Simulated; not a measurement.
## Structure optimisation: yttrium, omega (AlB2-type)

All numbers below come from DFT, PBEsol, plane waves (420 eV) with PAW, scalar-relativistic. (PAW data from PBE, frozen cores regenerated.)

k-point mesh 7×7×9, Fermi-Dirac smearing 0.1 eV, no spin polarisation. Cell and atoms relax.

Starting structure:

```yaml
crystal:
  lattice:
    - [5.7138984743, 0.0, 0.0]
    - [-2.8569492371, 4.9483812334, 0.0]
    - [0.0, 0.0, 3.5026197647]
  atoms:
    - { symbol: "Y", position: [0.0, 0.0, 0.0] }
    - { symbol: "Y", position: [0.3333333333, 0.6666666667, 0.5] }
    - { symbol: "Y", position: [0.6666666667, 0.3333333333, 0.5] }
hamiltonian:
  xc: pbesol
  pseudopotentials:
    kind: paw
    paw:
      "Y": "pseudopotentials/Y.paw"
basis:
  ecutwfc: 420
  fft_grid_basis: typed
kpoints:
  mp_grid: { grid: [7, 7, 9], shift: [0, 0, 0] }
magnetization:
  spin_polarized: false
scf:
  occupations: { method: fermi_dirac, width: 0.1 }
relax:
  max_steps: 60
  f_tol: 0.01
  cell: {}
```

The pressure at the start is -2.5 GPa. By how much does the volume change?

From 33.01 to 30.93 Å³ per atom, -6.3 %. The final cell has a = 5.557 Å, c = 3.469 Å (c/a = 0.624).

How much energy does the relaxation gain?

18.3 meV per atom.

Timing: the PBEsol relaxation behind this (3 atoms in its input) took 9.5 s (wall time) on 2 threads of Arm Neoverse V2. The host was shared, so the time is rough. The program was a development build.
